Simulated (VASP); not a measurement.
# Zn on the In site in InP, part 2 of 2

Wanted: what Zn on the In site costs in InP and how the lattice relaxes round it. The start is a cell from a database of measured crystal structures.

VASP 6.6.1, plane waves and PAW; the level of theory is named at each step.

So far. Step 7 (Reference P): The run ended after 20 ionic steps, 0.091 eV below its first step, once forces and stress met EDIFFG = -0.02. Step 7 (Reference P): Energy at zero smearing: -23.03176 eV.

The database entry behind the starting cell differs from later determinations by our own check (0.1 to 0.3 % short, probably kX units), so it need not match the best structure at ambient conditions.

**8. Relaxing the defect, spin collinear, charge 0**

This step: PBEsol, spin-polarised, with small moments to start from; plane waves and PAW (Zn, In, P) (VASP 6.6.1).

System of this step: ZnIn26P27. The cell holds 54 atoms: 1 Zn, 26 In and 27 P. Its edges and angles: a = 12.581 Å, b = 12.581 Å, c = 12.581 Å, α = 60.0°, β = 60.0°, γ = 60.0°. It derives from InP. Nearest the centre at fractional (0.000, 0.000, 0.000): Zn1 at 0.02 Å, P48 at 2.58 Å, P52 at 2.59 Å, P36 at 2.59 Å, P54 at 2.61 Å, In2 at 4.19 Å, In3 at 4.19 Å, In4 at 4.19 Å.

Atoms within 3.3 Å of the defect's centre start slightly displaced, with symmetry off, so that a distortion can develop. The atoms relax at the host's fixed cell.

Contents of INCAR:

```
SYSTEM = ZnIn26P27
PREC = Normal
ENCUT = 300
EDIFF = 1E-05
NELM = 120
ISMEAR = 0
SIGMA = 0.05
LREAL = Auto
ALGO = Fast
GGA = PS
NBANDS = 152
ISPIN = 2
MAGMOM = 0.6 0 0 0 0 0 0 0 0 0 0 0 0 0 0 0 0 0 0 0 0 0 0 0 0 0 0 0 0 0 0 0 0 0 0 0.6 0 0 0 0 0 0 0 0 0 0 0 0.6 0 0 0 0.6 0 0
LORBIT = 11
LWAVE = True
LCHARG = .TRUE.
KPAR = 4
NCORE = 2
IBRION = 2
NSW = 50
ISIF = 2
EDIFFG = -0.03
POTIM = 0.4
MAXMIX = 40
ISYM = 0
```

Contents of POSCAR:

```
ZnIn26P27
1.0
    0.0000000000      8.8963207311      8.8963207311
    8.8963207311      0.0000000000      8.8963207311
    8.8963207311      8.8963207311      0.0000000000
Zn In P
1 26 27
Direct
    0.0006450800      0.0015145400      0.9989094400
    0.0000000000      0.0000000000      0.3333333300
    0.0000000000      0.0000000000      0.6666666700
    0.0000000000      0.3333333300      0.0000000000
    0.0000000000      0.3333333300      0.3333333300
    0.0000000000      0.3333333300      0.6666666700
    0.0000000000      0.6666666700      0.0000000000
    0.0000000000      0.6666666700      0.3333333300
    0.0000000000      0.6666666700      0.6666666700
    0.3333333300      0.0000000000      0.0000000000
    0.3333333300      0.0000000000      0.3333333300
    0.3333333300      0.0000000000      0.6666666700
    0.3333333300      0.3333333300      0.0000000000
    0.3333333300      0.3333333300      0.3333333300
    0.3333333300      0.3333333300      0.6666666700
    0.3333333300      0.6666666700      0.0000000000
    0.3333333300      0.6666666700      0.3333333300
    0.3333333300      0.6666666700      0.6666666700
    0.6666666700      0.0000000000      0.0000000000
    0.6666666700      0.0000000000      0.3333333300
    0.6666666700      0.0000000000      0.6666666700
    0.6666666700      0.3333333300      0.0000000000
    0.6666666700      0.3333333300      0.3333333300
    0.6666666700      0.3333333300      0.6666666700
    0.6666666700      0.6666666700      0.0000000000
    0.6666666700      0.6666666700      0.3333333300
    0.6666666700      0.6666666700      0.6666666700
    0.2500000000      0.2500000000      0.2500000000
    0.2500000000      0.2500000000      0.5833333300
    0.2500000000      0.2500000000      0.9166666700
    0.2500000000      0.5833333300      0.2500000000
    0.2500000000      0.5833333300      0.5833333300
    0.2500000000      0.5833333300      0.9166666700
    0.2500000000      0.9166666700      0.2500000000
    0.2500000000      0.9166666700      0.5833333300
    0.2520036500      0.9167572000      0.9122584200
    0.5833333300      0.2500000000      0.2500000000
    0.5833333300      0.2500000000      0.5833333300
    0.5833333300      0.2500000000      0.9166666700
    0.5833333300      0.5833333300      0.2500000000
    0.5833333300      0.5833333300      0.5833333300
    0.5833333300      0.5833333300      0.9166666700
    0.5833333300      0.9166666700      0.2500000000
    0.5833333300      0.9166666700      0.5833333300
    0.5833333300      0.9166666700      0.9166666700
    0.9166666700      0.2500000000      0.2500000000
    0.9166666700      0.2500000000      0.5833333300
    0.9172234400      0.2507339600      0.9173617400
    0.9166666700      0.5833333300      0.2500000000
    0.9166666700      0.5833333300      0.5833333300
    0.9166666700      0.5833333300      0.9166666700
    0.9150037000      0.9133206800      0.2516240800
    0.9166666700      0.9166666700      0.5833333300
    0.9210736000      0.9112562200      0.9139898400
```

Contents of KPOINTS:

```
Automatic mesh
0
Gamma
2 2 2
0 0 0
```

The projector-augmented-wave data sets are Zn, In and P (PBE family, release 64).

On the command line:

```
$ mpirun -np 8 vasp_std
```

Run time: 8 min. Hardware: 8 MPI ranks of AMD EPYC 9R45, shared host; peak memory 6.1 GiB; 64 min of CPU time.

Relaxation path:

```tsv
step	energy less that of the first step (eV)	largest force (eV/Å)
1	0.0000	1.2827
2	-0.2042	0.9423
3	-0.4239	0.6753
4	-0.4271	0.6145
5	-0.5177	0.3085
6	-0.5340	0.1989
7	-0.5461	0.0673
8	-0.5470	0.0510
9	-0.5485	0.0196
```

The atoms that moved most (Å):

```tsv
atom	dx	dy	dz	length
P54	0.157	0.084	0.106	0.207
P52	-0.088	-0.099	0.138	0.191
P36	0.129	-0.079	-0.111	0.187
P48	-0.109	0.087	-0.108	0.177
In19	-0.036	0.040	0.040	0.067
In2	-0.042	-0.040	-0.033	0.067
In10	-0.032	-0.038	-0.037	0.062
In6	0.030	0.038	-0.037	0.061
```

This step gave:

- electronic cycles: 80
- electrons: 225
- free energy (TOTEN): -242.1717 eV
- energy at zero smearing: -242.1644 eV
- Fermi energy: 3.176 eV

The spin moment in the PAW sphere vanishes on all atoms.

Valence density in the ac plane at fractional y = 0.000, through the centre, with atoms of Zn and In within 0.45 Å of it. It is the smooth field of the valence electrons, not physical close to the nuclei.

Ten steps, logarithmic in the rise over the least value, from '0' (0 e/Å³) to '9' (14 e/Å³), each cell a mean:
```
98532222221001122222221001222222247
45422333322111122233222111222333323
22112233332211112233322211112233332
11111123332111111123332111111123332
11100112222111001112222111001112222
11100011222211100111222211100111222
11111111111111111111111111111111111
01111111110001111111110001111111110
01122222221101122222221001222222221
11122233322211122233222111222333222
11112233332211112233322211112233322
11111122332211111123332111111223322
11100112222211001112222111001112222
11100011222211100011222211100111222
11111111111111111111111111111111111
01111111111001111111110001111111110
00122222221001122222221001122222211
11122233322211122233222111222233222
11112233332211112233332211122333322
11111122332211111123332111111233332
11100112222211001112222111001122332
21100011222211100011222211100112232
63111111111111111111111111111112367
97421111110001111111110001111112379
```
Columns run along a (12.6 Å), rows up along c (12.6 Å). Atoms in or near the plane, at fractional coordinates: Zn at (0.00, 0.00), In at (0.00, 0.33), In at (0.00, 0.67), In at (0.33, 0.00), In at (0.33, 0.33), In at (0.33, 0.67), In at (0.67, 0.00), In at (0.67, 0.33), In at (0.67, 0.67).

The run ended after 9 ionic steps, 0.548 eV below its first step, once the forces on the free atoms met EDIFFG = -0.03.

The 4 first neighbours (P) lie 2.57 Å from the site in the perfect crystal and 2.40 Å on average from the atom on it after the relaxation (-6.5 %).

Levels at the Fermi energy are partly filled: the carrier is shared among close levels or spread over a band.

**9. Relaxing the defect, charge -1**

This step: PBEsol; plane waves and PAW (Zn, In, P) (VASP 6.6.1).

This cell carries charge -1, set by NELECT and balanced by a uniform background.

Contents of INCAR:

```
SYSTEM = ZnIn26P27
PREC = Normal
ENCUT = 300
EDIFF = 1E-05
NELM = 120
ISMEAR = 0
SIGMA = 0.05
LREAL = Auto
ALGO = Fast
GGA = PS
NELECT = 226
NBANDS = 152
LORBIT = 11
LWAVE = True
LCHARG = .FALSE.
KPAR = 4
NCORE = 2
IBRION = 2
NSW = 50
ISIF = 2
EDIFFG = -0.03
POTIM = 0.4
MAXMIX = 40
ISYM = 0
```

Changes to POSCAR since step 8:

```diff
@@ -8,3 +8,3 @@
 Direct
-    0.0006450800      0.0015145400      0.9989094400
+    0.0013597800      0.9997545100      0.0014108600
     0.0000000000      0.0000000000      0.3333333300
@@ -43,3 +43,3 @@
     0.2500000000      0.9166666700      0.5833333300
-    0.2520036500      0.9167572000      0.9122584200
+    0.2453245200      0.9162355900      0.9183890500
     0.5833333300      0.2500000000      0.2500000000
@@ -55,3 +55,3 @@
     0.9166666700      0.2500000000      0.5833333300
-    0.9172234400      0.2507339600      0.9173617400
+    0.9140295400      0.2524553600      0.9191244500
     0.9166666700      0.5833333300      0.2500000000
@@ -59,4 +59,4 @@
     0.9166666700      0.5833333300      0.9166666700
-    0.9150037000      0.9133206800      0.2516240800
+    0.9202702300      0.9185506500      0.2450794500
     0.9166666700      0.9166666700      0.5833333300
-    0.9210736000      0.9112562200      0.9139898400
+    0.9177870200      0.9147482400      0.9185798100
```

KPOINTS is that of step 8.

On the command line:

```
$ mpirun -np 8 vasp_std
```

Elapsed: 3.9 min, on 8 MPI ranks; peak memory 4.2 GiB.

The steps of the relaxation:

```tsv
step	energy less that of the first step (eV)	largest force (eV/Å)
1	0.0000	1.1257
2	-0.1692	0.8810
3	-0.3392	0.4482
4	-0.3407	0.4315
5	-0.4131	0.1584
6	-0.4205	0.1605
7	-0.4257	0.0450
8	-0.4261	0.0489
9	-0.4268	0.0228
```

The atoms that moved most (Å):

```tsv
atom	dx	dy	dz	length
P48	-0.131	0.094	-0.092	0.186
P54	0.098	0.072	0.103	0.159
P36	0.083	-0.072	-0.052	0.122
P52	-0.068	-0.082	0.052	0.118
In3	0.039	0.040	-0.035	0.066
In10	-0.035	-0.040	-0.040	0.066
In20	-0.040	0.035	0.040	0.066
In6	0.036	0.038	-0.038	0.064
```

This step gave:

```yaml
electrons: 226
free_energy_toten: -238.8209 eV
fermi_energy: 3.643 eV
```

The run ended after 9 ionic steps, 0.427 eV below its first step, once the forces on the free atoms met EDIFFG = -0.03.

The 4 first neighbours (P) lie 2.57 Å from the site in the perfect crystal and 2.40 Å on average from the atom on it after the relaxation (-6.4 %).

**10. Putting the energies together**

This step: point defect, PBEsol; plane waves and PAW (VASP 6.6.1).

This step runs nothing: it gathers the runs above.

This step gave:

* formation energy of the neutral defect: 0.5867 eV
* gap of the perfect supercell, on its mesh: 0.4806 eV
* dielectric constant in the correction: 32.17
* host formation enthalpy: -0.1563 eV/atom

Formation energies (In from its element, Zn from its element), with the Fermi level at the valence top and at the conduction bottom (gap 0.48 eV):

```tsv
charge	at valence top (eV)	at conduction bottom (eV)	correction included (eV)
0	0.59	0.59	0.00
−1	0.51	0.03	0.04
```

Fermi level (eV), lowest formation energy (eV) and a bar:
```
     0.00       0.51 ##############################
     0.04       0.47 ###########################
     0.09       0.43 #########################
     0.13       0.38 ######################
     0.17       0.34 ###################
     0.22       0.30 ################
     0.26       0.25 ##############
     0.31       0.21 ###########
     0.35       0.16 ########
     0.39       0.12 #####
     0.44       0.08 ###
     0.48       0.03
```

The formation energy is the energy of the relaxed defect cell less that of the perfect cell, with each removed atom booked to its reference and each added atom taken from it. For charge q, q times the Fermi level (the perfect cell's valence-band top plus E_F) and an image-charge term are added.

References, in eV an atom: Zn -1.593 (crystal P6_3/mmc), In -2.971 (crystal I4/mmm) and P -5.758 (crystal Cmce). They were run at the supercell's cutoff and functional, without U, and count both elements from their own phases.

By charge state:

```tsv
charge	formation energy, Fermi level at the valence-band top (eV)	of which image charge (eV)	shift of the far core potentials (eV)	moment (μB)	largest move from the displaced start (Å)
-1	0.514	0.039	-0.121	no spin	0.19
0	0.587	0.000	-0.150	0.00	0.21
```

The image-charge term is the point-charge Madelung energy over a dielectric constant of 32.17 (electrons and ions), scaled by 1 − (1 − 1/ε)/3. The potential shift aligns the single-particle levels and is not added to the energies; levels within 0.4 eV of an edge, or in cells whose shift exceeds 0.2 eV, are left out, since at this cell size they may be band states; some may be the defect's own. The shift reaches 0.15 eV here; since it is left out, levels between charges can be wrong by as much, and with them the order of the charges. For a gap this small the dielectric constant converges slowly with the mesh and is likely too large, which makes the image terms too small.

Levels between neighbouring charges run, above the valence-band top: (0/-1) at -0.07 eV. The gap of the perfect cell on its mesh is 0.48 eV; a level outside it means that one of its two charges is never the lower one for a Fermi level in the gap.

**11. What came out**

```json
{
  "formation energy at charge -1": "0.514 eV",
  "formation energy at charge 0": "0.587 eV",
  "gap of the perfect supercell, on its mesh": "0.481 eV",
  "host formation enthalpy": "-0.156 eV/atom"
}
```

Zn on the In site costs 0.51 eV at charge -1 and 0.59 eV at charge 0 with the Fermi level at the valence-band top, with every exchanged atom at the energy of its element. At charge 0: The 4 first neighbours (P) lie 2.57 Å from the site in the perfect crystal and 2.40 Å on average from the atom on it after the relaxation (-6.5 %). At charge -1: The 4 first neighbours (P) lie 2.57 Å from the site in the perfect crystal and 2.40 Å on average from the atom on it after the relaxation (-6.4 %). Of the charge states run, -1 is the lowest across the whole gap. Semilocal functionals make the gap too small, so transition levels near the band edges are uncertain. At charge 0 the unpaired carrier holds well under 1 μB and is spread over several levels, so that state is not a localised one at this level and the charge correction does not strictly apply between it and its neighbours. The supercell of 54 atoms is small, so interactions between images remain.

[Lines on the potential files, build, host, timing and source positions are cut from VASP's logs without a mark.]

[Logs are printed without paths, hosts, clocks, repeated set-up lines and the standing remarks that a program may print on its own settings, such as how far it seeks lower states.]

[Hosts, paths, dates, database ids (printed as entryN), source tags and the programs' standing remarks are cut or masked in the printed files.]

[In band tables of VASP the shares of atoms and orbitals are scaled to a sum of 1 inside the atoms' spheres.]

[Runs that stopped without an error message from VASP are left out.]
